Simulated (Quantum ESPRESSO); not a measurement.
# Terminations of C(111) and their dipole steps, part 2 of 9

Wanted: dipole steps of C(111) along a row of terminations.

Quantum ESPRESSO 7.5; plane-wave DFT, PBE, GBRV ultrasoft pseudopotentials.

So far. Step 2 (Relaxation with pw.x, H on top): The relaxation lowers the energy by 2 meV an atom. On the free atoms the largest force ends at 0.023 eV/Å. Step 2 (Relaxation with pw.x, H on top): The vacuum levels are read from the outermost 0.7 Å of the cell on either side.

## Step 3: Ground state, H on top

A run on the relaxed atoms gives the two vacuum levels.

Contents of H.esm.in:

```
&control
  prefix = 'H.esm'
  outdir = './out'
  pseudo_dir = './pseudo'
  calculation = 'scf'
  tprnfor = .true.
/
&system
  ibrav = 0
  nat = 12
  ntyp = 2
  ecutwfc = 40
  ecutrho = 200
  occupations = 'smearing'
  smearing = 'fd'
  degauss = 0.002
  assume_isolated = 'esm'
  esm_bc = 'bc1'
  nbnd = 25
/
&electrons
  conv_thr = 1e-08
  mixing_beta = 0.4
  electron_maxstep = 120
  mixing_mode = 'plain'
/
ATOMIC_SPECIES
  H   1.0080  h_pbe_v1.4.uspp.F.UPF
  C   12.0110  c_pbe_v1.2.uspp.F.UPF
CELL_PARAMETERS angstrom
  2.52437120883597 0.00000000000000 0.00000000000000
  -1.26218560441799 2.18616959543399 0.00000000000000
  0.00000000000000 0.00000000000000 26.95984695927960
ATOMIC_POSITIONS crystal
  H   0.000000000000 0.000000000000 -0.203180100600
  C   0.000000000000 0.000000000000 -0.161886267700
  C   0.333333333300 0.666666666700 -0.143786353400
  C   0.333333333300 0.666666666700 -0.086115238700
  C   0.666666666700 0.333333333300 -0.067011508400
  C   0.666666666700 0.333333333300 -0.009556528900
  C   0.000000000000 0.000000000000 0.009556528900
  C   0.000000000000 0.000000000000 0.067011508400
  C   0.333333333300 0.666666666700 0.086115238700
  C   0.333333333300 0.666666666700 0.143786353400
  C   0.666666666700 0.333333333300 0.161886267700
  H   0.666666666700 0.333333333300 0.203180100600
K_POINTS automatic
  9 9 1 0 0 0
```

Launch:

```sh
OMP_NUM_THREADS=1 mpirun -n 4 pw.x -nk 4 -in H.esm.in > H.esm.out
```

Output:

```text
[banner, memory and clock lines left out]
Program PWSCF v.7.5 starts
[...]
Message from routine setup:
[...]
number of electrons       =        42.00
     number of Kohn-Sham states=           25
     kinetic-energy cutoff     =      40.0000  Ry
     charge density cutoff     =     200.0000  Ry
[...]
number of k points=    12  Fermi-Dirac smearing, width (Ry)=  0.0020
[...]
Dense  grid:    48037 G-vectors     FFT dimensions: (  24,  24, 240)
[...]
negative rho (up, down):  4.262E-04 0.000E+00
     Starting wfcs are   42 randomized atomic wfcs
[...]
negative rho (up, down):  3.831E-06 0.000E+00
[...]
estimated scf accuracy    <       0.48057051 Ry
[...]
negative rho (up, down):  5.083E-07 0.000E+00
[...]
estimated scf accuracy    <       0.21295546 Ry
[...]
negative rho (up, down):  1.197E-08 0.000E+00
[...]
estimated scf accuracy    <       0.07393711 Ry
[...]
negative rho (up, down):  1.568E-07 0.000E+00
[...]
estimated scf accuracy    <       0.03244330 Ry
[...]
negative rho (up, down):  9.240E-07 0.000E+00
[...]
estimated scf accuracy    <       0.00134115 Ry
[...]
negative rho (up, down):  7.446E-05 0.000E+00
[...]
estimated scf accuracy    <       0.00071531 Ry
[...]
negative rho (up, down):  3.674E-05 0.000E+00
[...]
estimated scf accuracy    <       0.00130138 Ry
[...]
negative rho (up, down):  7.879E-05 0.000E+00
[...]
estimated scf accuracy    <       0.00065486 Ry
[...]
negative rho (up, down):  1.309E-04 0.000E+00
[...]
estimated scf accuracy    <       0.00010862 Ry
[...]
negative rho (up, down):  1.482E-04 0.000E+00
[...]
estimated scf accuracy    <       0.00001286 Ry
[...]
negative rho (up, down):  1.528E-04 0.000E+00
[...]
estimated scf accuracy    <       0.00000356 Ry
[...]
negative rho (up, down):  1.551E-04 0.000E+00
[...]
estimated scf accuracy    <       0.00000886 Ry
[...]
negative rho (up, down):  1.782E-04 0.000E+00
[...]
estimated scf accuracy    <       0.00000978 Ry
[...]
negative rho (up, down):  1.732E-04 0.000E+00
[...]
estimated scf accuracy    <       0.00000417 Ry
[...]
negative rho (up, down):  1.730E-04 0.000E+00
[...]
estimated scf accuracy    <       0.00000085 Ry
[...]
negative rho (up, down):  1.721E-04 0.000E+00
[...]
estimated scf accuracy    <       0.00000028 Ry
[...]
negative rho (up, down):  1.735E-04 0.000E+00
[...]
estimated scf accuracy    <       0.00000014 Ry
[...]
negative rho (up, down):  1.737E-04 0.000E+00
[...]
estimated scf accuracy    <       0.00000002 Ry
[...]
negative rho (up, down):  1.736E-04 0.000E+00
[...]
estimated scf accuracy    <       0.00000002 Ry
[...]
negative rho (up, down):  1.737E-04 0.000E+00
[...]
the Fermi energy is    -2.7403 ev
!    total energy              =    -117.18705078 Ry
     estimated scf accuracy    <          7.7E-10 Ry
     smearing contrib. (-TS)   =      -0.00000000 Ry
     internal energy E=F+TS    =    -117.18705078 Ry
[...]
one-electron contribution =    7685.62881134 Ry
     hartree contribution      =   -3837.36977702 Ry
     xc contribution           =     -38.22621008 Ry
     ewald contribution        =   -3927.21987502 Ry
     convergence has been achieved in  20 iterations
     negative rho (up, down):  1.737E-04 0.000E+00
[...]
Total force =     0.001830     Total SCF correction =     0.000081
[...]
```

It took 29 s on 4 MPI ranks of Arm Neoverse V1, shared host; peak memory 0.34 GiB; 1.9 min of CPU time.

This step gave:

- Fermi energy: -2.740 eV
- valence top, on the run's zero: -3.619 eV
- conduction bottom, on the run's zero: -0.8735 eV
- gap by band count: 2.746 eV
- vacuum line at the lower end of the cell, over the valence top: 3.619 eV
- vacuum line at the upper end of the cell, over the valence top: 3.619 eV

Inside the slab this potential holds the local part of the pseudopotentials, which can be repulsive at the nuclei; only its value in the vacuum has a meaning of its own.

## Step 4: Relaxing the ions, F on top

System of this step: C(111), 5 bilayers, H below, F above. The cell holds 12 atoms: 1 H, 10 C and 1 F. Its edges and angles: a = 2.524 Å, b = 2.524 Å, c = 27.240 Å, α = 90.0°, β = 90.0°, γ = 120.0°. It derives from C. Vacuum lies along c.

Contents of F.relax.in:

```
&control
  prefix = 'F.relax'
  outdir = './out'
  pseudo_dir = './pseudo'
  nstep = 40
  forc_conv_thr = 0.001
  calculation = 'relax'
/
&system
  ibrav = 0
  nat = 12
  ntyp = 3
  ecutwfc = 40
  ecutrho = 200
  occupations = 'smearing'
  smearing = 'fd'
  degauss = 0.002
  assume_isolated = 'esm'
  esm_bc = 'bc1'
  nbnd = 28
/
&electrons
  conv_thr = 1e-07
  mixing_beta = 0.4
  electron_maxstep = 120
  mixing_mode = 'plain'
/
&ions
/
ATOMIC_SPECIES
  H   1.0080  h_pbe_v1.4.uspp.F.UPF
  C   12.0110  c_pbe_v1.2.uspp.F.UPF
  F   18.9984  f_pbe_v1.4.uspp.F.UPF
CELL_PARAMETERS angstrom
  2.52437120883597 0.00000000000000 0.00000000000000
  -1.26218560441799 2.18616959543399 0.00000000000000
  0.00000000000000 0.00000000000000 27.23984695927960
ATOMIC_POSITIONS crystal
  H   0.000000000000 0.000000000000 -0.206312593754
  C   0.000000000000 0.000000000000 -0.165930575396
  C   0.333333333333 0.666666666667 -0.147013981774
  C   0.333333333333 0.666666666667 -0.090264200908
  C   0.666666666667 0.333333333333 -0.071347607286
  C   0.666666666667 0.333333333333 -0.014597826420 0 0 0
  C   0.000000000000 0.000000000000 0.004318767202 0 0 0
  C   0.000000000000 0.000000000000 0.061068548067
  C   0.333333333333 0.666666666667 0.079985141689
  C   0.333333333333 0.666666666667 0.136734922555
  C   0.666666666667 0.333333333333 0.155651516177
  F   0.666666666667 0.333333333333 0.206312593754
K_POINTS automatic
  9 9 1 0 0 0
```

Launch:

```sh
OMP_NUM_THREADS=1 mpirun -n 4 pw.x -nk 4 -in F.relax.in > F.relax.out
```

Output:

```text
[banner, memory and clock lines left out]
Program PWSCF v.7.5 starts

          URL

     Message from routine setup:
     using ibrav=0 with symmetry is DISCOURAGED, use correct ibrav instead

     G-vector sticks info

     bravais-lattice index     =            0
     lattice parameter (alat)  =       4.7704  a.u.
     unit-cell volume          =    1014.4680 (a.u.)^3
     number of atoms/cell      =           12
     number of atomic types    =            3
     number of electrons       =        48.00
     number of Kohn-Sham states=           28
     kinetic-energy cutoff     =      40.0000  Ry
     charge density cutoff     =     200.0000  Ry
     scf convergence threshold =      1.0E-07
     mixing beta               =       0.4000
     number of iterations used =            8  plain     mixing
     energy convergence thresh.=      1.0E-04
     force convergence thresh. =      1.0E-03
     Exchange-correlation=  SLA  PW   PBX  PBC
                           (   1   4   3   4   0   0   0)
     nstep                     =           40

     Effective Screening Medium Method
     Boundary Conditions: Vacuum-Slab-Vacuum
     total charge in unit cell        =   0.0000
     grid points for fit at edges     =        4

     celldm(1)=   4.770370  celldm(2)=   0.000000  celldm(3)=   0.000000
     celldm(4)=   0.000000  celldm(5)=   0.000000  celldm(6)=   0.000000

     crystal axes: (cart. coord. in units of alat)
               a(1) = (   1.000000   0.000000   0.000000 )
               a(2) = (  -0.500000   0.866025   0.000000 )
               a(3) = (   0.000000   0.000000  10.790745 )

     reciprocal axes: (cart. coord. in units 2 pi/alat)
               b(1) = (  1.000000  0.577350 -0.000000 )
               b(2) = (  0.000000  1.154701  0.000000 )
               b(3) = (  0.000000 -0.000000  0.092672 )

     PseudoPot. # 1 for H  read from file:
     ./pseudo/h_pbe_v1.4.uspp.F.UPF
     Pseudo is Ultrasoft, Zval =  1.0
     Generated by new atomic code, or converted to UPF format
     Using radial grid of  615 points,  2 beta functions with:
                l(1) =   0
                l(2) =   0
     Q(r) pseudized with  8 coefficients,  rinner =    0.700

     PseudoPot. # 2 for C  read from file:
     ./pseudo/c_pbe_v1.2.uspp.F.UPF
     Pseudo is Ultrasoft + core correction, Zval =  4.0
     Generated by new atomic code, or converted to UPF format
     Using radial grid of  721 points,  4 beta functions with:
                l(1) =   0
                l(2) =   0
                l(3) =   1
                l(4) =   1
     Q(r) pseudized with  8 coefficients,  rinner =    1.100   1.100   1.100

     PseudoPot. # 3 for F  read from file:
     ./pseudo/f_pbe_v1.4.uspp.F.UPF
     Pseudo is Ultrasoft, Zval =  7.0
     Generated by new atomic code, or converted to UPF format
     Using radial grid of  799 points,  4 beta functions with:
                l(1) =   0
                l(2) =   0
                l(3) =   1
                l(4) =   1
     Q(r) pseudized with  8 coefficients,  rinner =    0.950   0.950   0.950

     atomic species   valence    mass     pseudopotential
     H                 1.00     1.00800     H ( 1.00)
     C                 4.00    12.01100     C ( 1.00)
     F                 7.00    18.99840     F ( 1.00)

      6 Sym. Ops. (no inversion) found

   Cartesian axes

     site n.     atom                  positions (alat units)
         1        H      tau(   1) = (   0.0000000   0.0000000  -2.2262667  )
         2        C      tau(   2) = (   0.0000000   0.0000000  -1.7905146  )
         3        C      tau(   3) = (  -0.0000000   0.5773503  -1.5863904  )
         4        C      tau(   4) = (  -0.0000000   0.5773503  -0.9740180  )
         5        C      tau(   5) = (   0.5000000   0.2886751  -0.7698939  )
         6        C      tau(   6) = (   0.5000000   0.2886751  -0.1575214  )
         7        C      tau(   7) = (   0.0000000   0.0000000   0.0466027  )
         8        C      tau(   8) = (   0.0000000   0.0000000   0.6589752  )
         9        C      tau(   9) = (  -0.0000000   0.5773503   0.8630993  )
        10        C      tau(  10) = (  -0.0000000   0.5773503   1.4754717  )
        11        C      tau(  11) = (   0.5000000   0.2886751   1.6795959  )
        12        F      tau(  12) = (   0.5000000   0.2886751   2.2262667  )

     number of k points=    12  Fermi-Dirac smearing, width (Ry)=  0.0020
                       cart. coord. in units 2pi/alat
        k(    1) = (   0.0000000   0.0000000   0.0000000), wk =   0.0246914
        k(    2) = (   0.0000000   0.1283001   0.0000000), wk =   0.1481481
        k(    3) = (   0.0000000   0.2566001   0.0000000), wk =   0.1481481
        k(    4) = (   0.0000000   0.3849002   0.0000000), wk =   0.1481481
        k(    5) = (   0.0000000   0.5132002   0.0000000), wk =   0.1481481
        k(    6) = (   0.1111111   0.1924501   0.0000000), wk =   0.1481481
        k(    7) = (   0.1111111   0.3207501   0.0000000), wk =   0.2962963
        k(    8) = (   0.1111111   0.4490502   0.0000000), wk =   0.2962963
        k(    9) = (   0.1111111   0.5773503   0.0000000), wk =   0.1481481
        k(   10) = (   0.2222222   0.3849002   0.0000000), wk =   0.1481481
        k(   11) = (   0.2222222   0.5132002   0.0000000), wk =   0.2962963
        k(   12) = (   0.3333333   0.5773503   0.0000000), wk =   0.0493827

     Dense  grid:    48603 G-vectors     FFT dimensions: (  24,  24, 240)

     Smooth grid:    34803 G-vectors     FFT dimensions: (  20,  20, 216)

     Initial potential from superposition of free atoms

     starting charge      47.9996, renormalised to      48.0000

     negative rho (up, down):  4.744E-04 0.000E+00
     Starting wfcs are   45 randomized atomic wfcs

     per-process dynamical memory:    45.8 Mb

     Self-consistent Calculation

     iteration #  1     ecut=    40.00 Ry     beta= 0.40
     Davidson diagonalization with overlap
     ethr =  1.00E-02,  avg # of iterations =  4.4

     negative rho (up, down):  2.906E-06 0.000E+00

     total energy              =    -164.45204292 Ry
     estimated scf accuracy    <       0.50805031 Ry

     iteration #  2     ecut=    40.00 Ry     beta= 0.40
     Davidson diagonalization with overlap
     ethr =  1.06E-03,  avg # of iterations =  4.6

     negative rho (up, down):  1.115E-08 0.000E+00

     total energy              =    -164.52768184 Ry
     estimated scf accuracy    <       0.22265173 Ry

     iteration #  3     ecut=    40.00 Ry     beta= 0.40
     Davidson diagonalization with overlap
     ethr =  4.64E-04,  avg # of iterations = 13.0

[...]
estimated scf accuracy    <          8.5E-09 Ry

     iteration #  6     ecut=    40.00 Ry     beta= 0.40
     Davidson diagonalization with overlap
     ethr =  1.77E-11,  avg # of iterations =  8.1

     negative rho (up, down):  2.040E-04 0.000E+00

     total energy              =    -164.58185025 Ry
     estimated scf accuracy    <       0.00000002 Ry

     iteration #  7     ecut=    40.00 Ry     beta= 0.40
     Davidson diagonalization with overlap
     ethr =  1.77E-11,  avg # of iterations =  5.2

     negative rho (up, down):  2.040E-04 0.000E+00

     End of self-consistent calculation

          k = 0.0000 0.0000 0.0000 (  4327 PWs)   bands (ev):

   -30.9697 -26.8644 -26.1305 -24.9631 -23.4495 -21.9049 -18.1050 -16.0193
   -13.8279 -11.6933  -9.2688  -9.1143  -9.1143  -8.3046  -8.3046  -7.7989
    -7.7989  -7.0731  -7.0731  -6.9497  -6.2807  -6.2807  -5.6993  -5.6993
    -3.1919  -1.8576  -0.7147   0.2968

          k = 0.0000 0.1283 0.0000 (  4341 PWs)   bands (ev):

   -30.8535 -26.5633 -25.8344 -24.6752 -23.1733 -21.6434 -17.8446 -15.7986
   -13.6719 -11.6356 -10.0992  -9.6749  -9.4450  -9.3708  -8.9590  -8.9131
    -8.3308  -8.2719  -7.5336  -7.5287  -7.0109  -6.6832  -6.6396  -6.0558
    -2.9073  -1.5110  -0.4845   0.0760

          k = 0.0000 0.2566 0.0000 (  4302 PWs)   bands (ev):

   -30.5476 -25.6660 -24.9525 -23.8190 -22.3540 -20.8673 -17.1206 -15.2177
   -13.4055 -12.7052 -12.4845 -11.8514 -11.2697 -10.8048 -10.3371  -9.9913
    -9.8727  -9.3453  -9.3326  -8.4698  -8.1965  -7.5693  -7.4808  -6.7513
    -2.0839  -0.7963  -0.4582   0.0475

          k = 0.0000 0.3849 0.0000 (  4332 PWs)   bands (ev):

   -30.1772 -24.1960 -23.5112 -22.4284 -21.0378 -19.6280 -16.6307 -16.0661
   -15.3119 -14.6251 -14.2704 -13.3872 -12.9886 -12.0635 -11.3023 -11.2656
   -10.8934 -10.2248 -10.0852  -9.3218  -9.0352  -8.4105  -8.2636  -7.2745
    -1.2490  -0.7282  -0.1786   0.5292

          k = 0.0000 0.5132 0.0000 (  4348 PWs)   bands (ev):

   -29.9206 -22.2416 -21.6431 -20.7788 -19.8555 -18.8623 -18.3878 -17.7136
   -17.4509 -16.5818 -15.3962 -13.8066 -12.8711 -12.3684 -11.8602 -11.7926
   -11.3978 -10.7159 -10.6438  -9.8032  -9.5627  -8.8927  -8.7961  -7.5302
    -1.0211  -0.4112  -0.0645   0.4704

          k = 0.1111 0.1925 0.0000 (  4285 PWs)   bands (ev):

   -30.6421 -25.9641 -25.2453 -24.1030 -22.6253 -21.1242 -17.3484 -15.3906
   -13.4203 -11.7380 -11.4696 -11.3466 -10.9325 -10.4553 -10.0770  -9.9365
    -9.3774  -9.1451  -8.9432  -8.3240  -8.1057  -7.4897  -7.1315  -6.7547
    -2.3266  -0.8048   0.0021   0.4241

          k = 0.1111 0.3208 0.0000 (  4328 PWs)   bands (ev):

   -30.3022 -24.7793 -24.0820 -22.9766 -21.5520 -20.1073 -16.5623 -14.9798
   -14.2175 -13.8448 -13.2539 -13.0630 -12.2452 -12.0934 -11.3675 -11.0632
   -10.9443 -10.5037 -10.0740  -9.4734  -9.0390  -8.5711  -7.8335  -7.3622
    -1.2407  -0.1278   0.5659   0.8121

          k = 0.1111 0.4491 0.0000 (  4347 PWs)   bands (ev):

   -29.9849 -23.0532 -22.3983 -21.3742 -20.0822 -18.7846 -17.3500 -17.1628
   -16.3877 -15.3241 -14.4152 -14.0781 -13.1484 -12.5087 -12.3120 -11.9912
   -11.7257 -11.2821 -10.7518 -10.1337  -9.7326  -9.2174  -8.6510  -7.7780
    -0.4378   0.2680   0.9240   1.4687

          k = 0.1111 0.5774 0.0000 (  4356 PWs)   bands (ev):

   -29.8543 -21.1550 -20.9937 -20.5386 -19.8090 -18.8015 -18.5244 -17.5943
   -17.5535 -16.4362 -16.3233 -13.2323 -13.0857 -12.8372 -12.3989 -12.2933
   -12.0589 -11.6411 -10.8408 -10.6122  -9.8864  -9.4116  -9.1146  -7.9134
    -0.2117   0.5071   0.9722   1.2987

          k = 0.2222 0.3849 0.0000 (  4337 PWs)   bands (ev):

   -30.0118 -23.3330 -22.6669 -21.6182 -20.2768 -18.9043 -16.6282 -15.9228
   -15.4508 -14.8418 -14.2679 -13.9479 -13.6235 -12.9756 -12.7494 -12.3346
   -11.9650 -11.6455 -11.1584 -10.8393  -9.9527  -9.0915  -8.7538  -7.9798
    -0.0378   0.7053   1.2902   1.7329

          k = 0.2222 0.5132 0.0000 (  4360 PWs)   bands (ev):

   -29.8154 -21.4276 -20.8548 -20.0382 -19.1910 -18.2091 -17.7681 -17.3475
   -16.9847 -16.3946 -15.6223 -14.3917 -14.1551 -13.6895 -13.3630 -12.9174
   -12.2707 -12.0164 -11.6102 -11.0949 -10.4555  -9.7456  -9.3760  -8.4136
     0.3139   1.0868   1.5649   2.1270

          k = 0.3333 0.5774 0.0000 (  4335 PWs)   bands (ev):

   -29.7484 -19.6572 -19.6459 -19.6019 -19.5288 -18.3171 -17.6974 -17.0405
   -17.0145 -16.9806 -16.5385 -15.0170 -14.7660 -14.2855 -14.2169 -13.9771
   -12.0898 -11.7867 -11.4955 -10.8924 -10.8736 -10.7694  -9.3632  -8.7806
     0.6604   1.3611   1.3986   1.4950

     the Fermi energy is    -3.9086 ev

!    total energy              =    -164.58185025 Ry
     estimated scf accuracy    <          4.8E-10 Ry
     smearing contrib. (-TS)   =      -0.00000000 Ry
     internal energy E=F+TS    =    -164.58185025 Ry

     The total energy is F=E-TS. E is the sum of the following terms:
     one-electron contribution =   11214.25143215 Ry
     hartree contribution      =   -5603.26561227 Ry
     xc contribution           =     -46.82788230 Ry
     ewald contribution        =   -5728.73978783 Ry

     convergence has been achieved in   7 iterations

     negative rho (up, down):  2.040E-04 0.000E+00

     Forces acting on atoms (cartesian axes, Ry/au):

     atom    1 type  1   force =     0.00000000    0.00000000    0.00019102
     atom    2 type  2   force =     0.00000000   -0.00000000    0.00085984
     atom    3 type  2   force =     0.00000000    0.00000000    0.00023518
     atom    4 type  2   force =     0.00000000    0.00000000    0.00008612
     atom    5 type  2   force =     0.00000000    0.00000000    0.00024633
     atom    6 type  2   force =     0.00000000   -0.00000000   -0.00147625
     atom    7 type  2   force =     0.00000000    0.00000000    0.00001539
     atom    8 type  2   force =     0.00000000    0.00000000   -0.00018824
     atom    9 type  2   force =     0.00000000    0.00000000   -0.00001198
     atom   10 type  2   force =     0.00000000   -0.00000000    0.00003872
     atom   11 type  2   force =     0.00000000   -0.00000000    0.00005499
     atom   12 type  3   force =     0.00000000    0.00000000   -0.00009067

     Total force =     0.000973     Total SCF correction =     0.000044
     Energy error            =      5.2E-06 Ry
     Gradient error          =      8.6E-04 Ry/Bohr

     bfgs converged in   5 scf cycles and   4 bfgs steps
     (criteria: energy <  1.0E-04 Ry, force <  1.0E-03 Ry/Bohr)

     End of BFGS Geometry Optimization

     Final energy             =    -164.5818502463 Ry

     File ./out/F.relax.bfgs deleted, as requested
Begin final coordinates

ATOMIC_POSITIONS (crystal)
H               -0.0000000000       -0.0000000000       -0.2062343196
C                0.0000000000        0.0000000000       -0.1653624669
C                0.3333333333        0.6666666667       -0.1474467532
C                0.3333333333        0.6666666667       -0.0903679060
C                0.6666666667        0.3333333333       -0.0714583925
C                0.6666666667        0.3333333333       -0.0145978264    0   0   0
C                0.0000000000        0.0000000000        0.0043187672    0   0   0
C               -0.0000000000       -0.0000000000        0.0611154234
C                0.3333333333        0.6666666667        0.0800429050
C                0.3333333333        0.6666666667        0.1370355005
C                0.6666666667        0.3333333333        0.1555476343
F                0.6666666667        0.3333333333        0.2060925116
End final coordinates

     XML data file, charge density, pseudopotentials, collected wavefunctions

                                        0.00s GPU  (    1299 calls)

Note: The following floating-point exceptions are signalling: IEEE_DIVIDE_BY_ZERO IEEE_UNDERFLOW_FLAG
Note: The following floating-point exceptions are signalling: IEEE_DIVIDE_BY_ZERO IEEE_UNDERFLOW_FLAG
Note: The following floating-point exceptions are signalling: IEEE_DIVIDE_BY_ZERO IEEE_UNDERFLOW_FLAG
Note: The following floating-point exceptions are signalling: IEEE_DIVIDE_BY_ZERO IEEE_UNDERFLOW_FLAG
```

It took 51 s on 4 MPI ranks; peak memory 0.36 GiB; 3.4 min of CPU time.

(Part 2 of 9 ends here.)

[Logs are printed without paths, hosts, clocks, repeated set-up lines and the standing remarks that a program may print on its own settings, such as how far it seeks lower states.]

[Hosts, paths, dates, database ids (printed as entryN), source tags and the programs' standing remarks are cut or masked in the printed files.]

[Maps of the electrostatic potential energy from the unnamed code leave out the sawtooth potential of an applied field or a dipole correction, so their vacuum need not be flat; planar profiles and work functions include it.]
